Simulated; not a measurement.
The elements of this relaxed trial crystal are hidden behind letters.

```
lattice vectors (Å)
   3.1627    0.0000    0.0000
  -1.5813    2.7389    0.0000
   0.0000    0.0000   12.0604
fractional positions
X 0.0000 0.0000 0.0000
X 0.0000 0.0000 0.7072
X 0.0000 0.0000 0.2928
Z 0.3333 0.6667 0.5000
Q 0.3333 0.6667 0.8521
Q 0.6667 0.3333 0.8519
Q 0.3333 0.6667 0.1479
Q 0.6667 0.3333 0.1481
```

Method: DFT PBE, scalar-relativistic, plane waves, PAW. Settings of the last relaxation (8-atom cell): 420 eV, 12×12×4 k points, Gaussian smearing of 0.10 eV, no spin polarisation.

* Space group: P-6m2 (No. 187)
* Conventional cell: a = 3.163 Å, c = 12.060 Å
* Volume per atom: 13.06 Å³
* Density: 5.80 g/cm³
* Energy over the elements: −0.72 eV/atom
* Gap on the 12×12×4 mesh of the 8-atom cell: 0 eV (a metal)

Energies are uncorrected and count from the elements' standard states at the same level.

Task: X is a d-block element of period 5, Z is a d-block element of period 4 and Q is a p-block element of period 2. Which elements are they?

Result: X = Zr, Z = Ti, Q = B, so the formula is Zr3TiB4. Density times volume gives a mean mass of 5.80 × 13.06/1.6605 = 45.6 u per atom, and this set has 45.6 u. Zr on a site of symmetry -6m2 has 12 B at 2.55 Å and 6 Zr at 3.16 Å; around Ti lie 6 Zr at 3.10 Å and 6 Ti at 3.16 Å; B on its first site is surrounded by 3 B at 1.83 Å and 6 Zr at 2.53–2.55 Å; 2 more sites not described. Other sets within the hints have nearly the same mass, so mass alone doesn't settle it; this one was computed.

A later test with randomly moved atoms came back to the same energy, though modes that don't fit the test's cell weren't probed. Another cell of the same search, in P-6m2, lies 21 meV/atom lower, so this cell isn't the stable form at this level.

Wall-clock times with 8 atoms in the input, where recorded: PBE single point, 17 s; PBE cell relaxation (3 runs), 14 to 77 s each. They ran on one thread of Intel Xeon Platinum 8488C (Sapphire Rapids). Launch command: `dft run input.yaml --threads 1 --pin off --max-ram 2560MiB --backend cpu --events-out ev --progress --plain --runs-dir out`. This isn't a like-for-like benchmark. The hosts were shared, so the times are rough. The program was a development build.
